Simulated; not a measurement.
The cell is RbAgI2, ordered on the rocksalt lattice (P4/mmm) with 4 atoms a cell; cell and atoms were relaxed with r2SCAN. The symmetry is P4/mmm (No. 123, tetragonal); a = 4.810 Å, c = 6.780 Å in the conventional setting, 39.21 Å³ an atom. Around Rb lie 6 I at 3.39–3.40 Å; around I lie 2 Rb at 3.39 Å and 4 Ag at 3.40 Å; around Ag lie 6 I at 3.39–3.40 Å; around I lie 2 Ag at 3.39 Å and 4 Rb at 3.40 Å.

3 runs of a PAW code on this cell differ in the functional (and in the settings that go with it). Levels are in eV from each run's valence top; v1 is the last filled band, c1 the first empty one.

Run A, mean stress +0.3 GPa (compression positive):
```
point     v5     v3     v1    c1    c2    c3
    Γ  -1.00  -0.40  -0.38  2.75  6.33  7.00
    X  -1.73  -0.98  -0.07  5.51  6.48  7.72
    M  -1.92  -0.77  -0.69  3.03  6.59  6.59
```

Run B, mean stress +0.4 GPa (compression positive):
```
point     v5     v3     v1    c1    c2    c3
    Γ  -0.99  -0.40  -0.37  2.10  5.64  6.31
    X  -1.69  -0.96  -0.06  4.78  5.80  7.01
    M  -1.88  -0.75  -0.67  2.36  5.90  5.90
```

Run C, mean stress +0.5 GPa (compression positive):
```
point     v5     v3     v1    c1    c2    c3
    Γ  -1.03  -0.45  -0.41  0.97  4.64  5.20
    X  -1.64  -0.95  -0.06  3.52  4.75  5.95
    M  -1.85  -0.75  -0.67  1.20  4.93  4.93
```

Task: Match the runs to PBE, HSE06, PBE0.

Result: A is PBE0, B is HSE06, C is PBE. In order of the gap: PBE 0.97, HSE06 2.10, PBE0 2.75 eV.

No spin polarisation and no zero-point or thermal motion; the cell was built from a prototype and may be hypothetical.

Spin-orbit coupling is left out, which matters wherever the heavy atoms make up the band edges.

The stress of a hybrid is loosely converged in these runs.

The meshes of the hybrids are coarse, so their gaps aren't converged to the digits shown.

Wall time of the runs with 4 atoms in the input: PBE band structure, 12 s; PBE relaxation, 23 s; r2SCAN relaxation, 43 s; PBE0 single point, 2.9 min; HSE06 single point, 2.9 min. They ran on 2 threads of Arm Neoverse V1. Launch command: `dft run input.yaml --threads 2 --pin off --max-ram 2211MiB --backend cpu --events-out ev --progress --plain --runs-dir out`. This isn't a like-for-like benchmark. The hosts were shared with other jobs. The program was a development build.
